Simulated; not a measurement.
Level of theory: DFT PBE, scalar-relativistic, plane waves, PAW. The screen uses 420 eV, coarse Γ-centred meshes (up to 0.6 Å⁻¹ on the start cell), Gaussian smearing of 0.2 eV, tolerances of 0.08 eV/Å and 0.8 GPa and 16 steps at most, with the symmetry of each start kept. Magnetic atoms start with parallel moments. Energies are free energies per atom, good to about 0.1 eV/atom between metallic cells, end volumes are rough, and groups of ends are read at 0.1 Å.

Two trial cells of InFe2H3, not yet relaxed:

A.

```
In Fe H
1.0
     4.17698    0.00000    0.00000
     0.00000    4.17698    0.00000
     0.00000    0.00000    4.99862
In Fe H
1 2 3
Direct
  0.50000 0.50000 0.00000
  0.00000 0.00000 0.50000
  0.50000 0.50000 0.50000
  0.00000 0.00000 0.00000
  0.00000 0.00000 0.77817
  0.00000 0.00000 0.22183
```

B.

```
In Fe H
1.0
     2.87898    0.00000    0.00000
     0.00000    2.87898    0.00000
     0.00000    0.00000   10.71327
In Fe H
1 2 3
Direct
  0.00000 0.00000 0.00000
  0.50000 0.50000 0.86814
  0.50000 0.50000 0.13186
  0.00000 0.00000 0.66477
  0.00000 0.00000 0.33523
  0.50000 0.50000 0.50000
```

**Question.** Which is lower as given, and which after relaxing?

**Answer.** As given, A is lower by 0.70 eV/atom. Relaxed, B is lower by 0.25 eV/atom, so the order turns round. A goes from P4/mmm at 14.5 Å³/atom to P4/mmm at 11.1 Å³/atom and gains 0.39 eV/atom. B goes from P4/mmm at 14.8 Å³/atom to P4/mmm at 9.7 Å³/atom and gains 1.33 eV/atom. The closest pair in A goes from H–H at 1.11 Å to H–H at 0.97 Å. The closest pair in B goes from In–Fe at 2.48 Å to Fe–H at 1.64 Å. At the end: counting H atoms around Fe and In (those within 1.25 times the shortest such distance or 1.15 times the sum of covalent radii; a plus sign parts nearer from farther groups; the shortest distance is added where it is long for a bond; a slash parts the counts of unlike sites), A has In 12 from 2.5 Å, Fe 2/8+8 from 3.0 Å and B has In 2 from 2.6 Å, Fe 1+4. The lowest end among all the guesses of this search lies 0.17 eV/atom under the better of the two.

With hydrogen, zero-point motion can shift such differences by 10 meV/atom or more. Other magnetic orders may lie lower.

Time and hardware: of two of the runs behind this (PBE cell relaxation; inputs of 6 atoms), the shorter took 46 s of wall time and the longer 2 min, on one thread of Arm Neoverse V1. Launch command: `dft run input.yaml --threads 1 --pin off --max-ram 2560MiB --backend cpu --events-out ev --progress --plain --runs-dir out`. The hosts were shared, and the program was a development build.
